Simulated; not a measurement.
## Al started on a P site in zincblende AlP, 64 atoms, charge 0

All numbers come from an electronic-structure code (PAW, plane waves, no spin–orbit coupling) at the single k point (¼, ¼, ¼) without its symmetry partners. The atoms were relaxed with PBEsol in a fixed cell; other functionals are single points on those atoms unless said otherwise. The valence top and gap of the host come from its small cell on a dense mesh, with the band extrema sought between the mesh points, lined up by the mean potential, PBEsol gap 1.45 eV, HSE06 gap 2.28 eV.

Cell: a = 10.940 Å, b = 10.940 Å, c = 10.940 Å, α = 90.00°, β = 90.00°, γ = 90.00°.

Nearest atoms after relaxation, from the placed atom (for vacancies from the middle of the vacant sites): Al at 2.44 Å, Al at 2.44 Å, Al at 2.63 Å, Al at 2.64 Å.

Chemical potentials μ are those of reference phases of the elements at zero temperature by the same functional (the usual solids, diamond for C, grey Sn, and the molecules H2, N2, O2, F2, Cl2, Br2 and S8).

| functional | E(defect) − E(host) − Σ nμ + q·E_VBM (eV) | monopole (eV) | alignment (eV) | formation energy at E_F = VBM (eV) | moment (μB) | wall time, shared host |
| --- | --- | --- | --- | --- | --- | --- |
| PBEsol | 4.49 | 0.00 | 0.00 | 4.49 | 0 (no spin) | 80 s on 7 threads of Neoverse-V2 (relaxation) |
| HSE06 | 4.97 | 0.00 | 0.00 | 4.97 | 0 (no spin) | 2.6 min on 7 threads of Neoverse-V2 |

HSE06 one-electron levels near the gap (the ten most localised at most), from the host's valence top:

| level (eV) | spin | filling | atoms sharing it | element of the atom with most weight |
| --- | --- | --- | --- | --- |
| -0.22 | both | 2.00 | 43.0 | spread |
| -0.22 | both | 2.00 | 43.2 | spread |
| 0.59 | both | 2.00 | 8.6 | Al |
| 0.87 | both | 2.00 | 8.2 | Al |
| 1.81 | both | 0.00 | 7.8 | Al |

The runs had no spin polarisation though PBEsol leaves holes or close levels at the Fermi level; a state of higher spin may be lower.

All elements are taken at their own reference at once; growth conditions shift these energies, within the limits that competing phases set.

One k point and a cell of this size can leave errors of several tenths of an eV in such numbers.
